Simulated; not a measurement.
Two free-standing sheets computed with a PAW code: CaBr2 (2H monolayer, relaxed with r2SCAN, a = 4.077 Å); MgI2 (1T monolayer, relaxed with r2SCAN, a = 4.189 Å). Levels count from the vacuum; they are Kohn-Sham or hybrid levels of free sheets, without interface dipoles, strain from stacking or quasiparticle shifts. No magnetic order and no zero-point or thermal terms; whether a cell exists isn't addressed.

| level | CaBr2 valence top (eV) | CaBr2 conduction bottom (eV) | MgI2 valence top (eV) | MgI2 conduction bottom (eV) |
| --- | --- | --- | --- | --- |
| PBE | -7.65 | -3.42 | -6.45 | -2.78 |
| r2SCAN | -8.04 | -3.36 | -6.79 | -2.49 |
| HSE06 | -8.51 | -3.04 | -7.12 | -2.49 |
| HSE06+SOC | -8.38 | -3.04 | -6.73 | -2.48 |
| PBE0 | -8.90 | -2.69 | -7.48 | -2.14 |

(1) Work out the band offsets of the pair with HSE06+SOC.

(2) Which type of alignment is that, and where do carriers collect?

(3) What is the lattice mismatch?

(4) Do the edges of MgI2 straddle the water redox levels at pH 0, −4.44 and −5.67 eV?

Answers

(1) Valence offset: -6.73 − (-8.38) = 1.65 eV, with MgI2 on top. Conduction offset: |-3.04 − (-2.48)| = 0.56 eV, with CaBr2 lower.

(2) Type II: holes collect in MgI2 and electrons in CaBr2, across an interlayer gap of -3.04 − (-6.73) = 3.69 eV. All levels in the table give this type.

(3) (4.189 − 4.077)/4.077 = +2.7 %, so a stack forms a moiré pattern or strains both layers.

(4) The conduction bottom, -2.48 eV, lies 1.96 eV above H⁺/H₂, and the valence top, -6.73 eV, 1.06 eV below O₂/H₂O: yes, before overpotentials and solvation.

Only the levels marked +SOC include spin-orbit coupling.

Where an edge lies off the special points, it is a point of the mesh or the k point where a search put PBE's edge or least direct gap, reused for the other functionals, whose own edges may lie a little apart; PBE's own value is read along its path and can be a few hundredths of an eV high.

The meshes of the hybrids are coarse, so their gaps aren't converged to the digits shown.

Cost: 14 timed runs behind this (inputs of 3 atoms) needed 8 s to 1.9 min of wall time each (median 35 s), on 2 threads of AMD EPYC 7R13 (Zen 3), plus one NVIDIA H100 GPU for 10 of the runs. Of these: PBE band structure (2 runs), 8 to 10 s each on 2 threads; r2SCAN relaxation (2 runs), 16 to 34 s each on one NVIDIA H100 GPU, with 2 threads; PBE relaxation (2 runs), 16 to 40 s each on one NVIDIA H100 GPU, with 2 threads; HSE06 single point (2 runs), 42 to 53 s each on one NVIDIA H100 GPU, with 2 threads. Each time covers all that its run computed. The hosts were shared, so the times are rough. The program was a development build.
